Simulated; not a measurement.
ZrO₂: 91Zr NMR of the central transition

Cell: a COD entry (listed for 1.5 GPa), its atoms then relaxed with PBE in this cell.

Space group P2_1/c (No. 14); a = 5.1200, b = 5.2160, c = 5.2810 Å, β = 99.01°.

| site | Wyckoff | site symmetry | x | y | z |
| --- | --- | --- | --- | --- | --- |
| Zr | 4e | 1 | 0.2770 | 0.0416 | 0.2098 |
| O5 | 4e | 1 | 0.0753 | 0.3456 | 0.3334 |
| O9 | 4e | 1 | 0.4467 | 0.7588 | 0.4812 |

One atom of each set is listed.

Computed with an electronic-structure code: DFT, r2SCAN, plane waves and PAW (field gradients read without the response of the frozen cores, which leaves them typically 4 to 6 % off), scalar-relativistic, 500 eV cutoff, Γ-centred 4×4×4 k-points, Fermi–Dirac smearing 0.02 eV.

91Zr has I = 5/2 and Q = -176.0 mb (Pyykkö 2018); at 28.2 T its Larmor frequency is ν₀ = 112.1 MHz. Only the quadrupole interaction is simulated: positions count from each site's isotropic chemical shift, and shift anisotropy, dipolar and J coupling are left out.

Question: Give C_Q, η, the quadrupolar product P_Q = |C_Q|(1 + η²/3)^½, the second-order isotropic shift and the breadth of the pattern (static powder) for each Zr site.

Answer: 

```
site         first shell  C_Q (MHz)     η  P_Q (MHz)  δ_QIS (ppm)  breadth (kHz)
  Zr  7 O at 2.05–2.24 Å      -25.7  0.21       25.9         -321            218
```

δ_QIS = −(ν_Q²/30ν₀²)[I(I+1) − 3/4](1 + η²/3) × 10⁶ ppm with ν_Q = 3|C_Q|/[2I(2I−1)]; it falls as 1/B₀² in ppm, and the breadth as 1/B₀ in kHz.

Without spin–orbit coupling (the program notes it for Zr) the gradients can shift by some per cent, and by up to a factor of two, as the program warns.

The run behind this (12 atoms in its input) needed 31 s (wall time) on one thread of Intel Xeon Platinum 8375C (Ice Lake), with a peak memory of 0.83 GiB. Launch command: `dft run input.yaml --threads 1 --pin off --max-ram 3072MiB --backend cpu --events-out ev --progress --plain --runs-dir out`. The host was shared with other jobs. The program was a development build.
